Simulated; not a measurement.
BeBr2: all-electron results

```
Be Br
1.0
     0.00000    3.24223    3.24223
     3.24223    0.00000    3.24223
     3.24223    3.24223    0.00000
Be Br
1 2
Cartesian
  0.0000 0.0000 0.0000
  1.6211 1.6211 1.6211
  4.8633 4.8633 4.8633
```

Atoms are numbered in the order listed.

The structure comes from a relaxation in the same program, started in the fluorite type, and has space group Fm-3m. Whether it is a known phase or the ground state wasn't checked.

Methods: DFT, PBE, all-electron LAPW, scalar-relativistic; DFT, PBE, PAW with the program's default frozen-core files, scalar-relativistic.

For LAPW: a Γ-centred 12×12×12 k mesh, Fermi–Dirac smearing of 0.03 eV, basis error target 0.5 meV/atom, no spin polarisation. PAW takes a cutoff of 420 eV at this cell. The runs share mesh, smearing and spin set-up. Values come from LAPW unless marked.

```yaml
Band_gap: 0.24 eV, indirect from X (0.5, 0, 0.5) to Γ (so small a gap may close at points that the mesh and path miss)
Smallest_direct_gap_on_the_path: 0.98 eV
Löwdin_charges_with_0.34_e_of_the_cell_spilling_out_of_the_atomic_basis_so_their_sizes_and_signs_hang_on_that_basis: Be1 1.35, Br2 -0.51 e
Bader_charges_from_the_PAW_run: Be1 +1.47, Br2 -0.74 e
Volume_per_atom: 22.72 Å³
Pressure_at_this_cell: 0.00 GPa
```

Timing: of two timed runs behind this (inputs of 3 atoms), the shorter needed 15 s of wall time and the longer 21 s, on one thread (processor not recorded). The program was a development build.
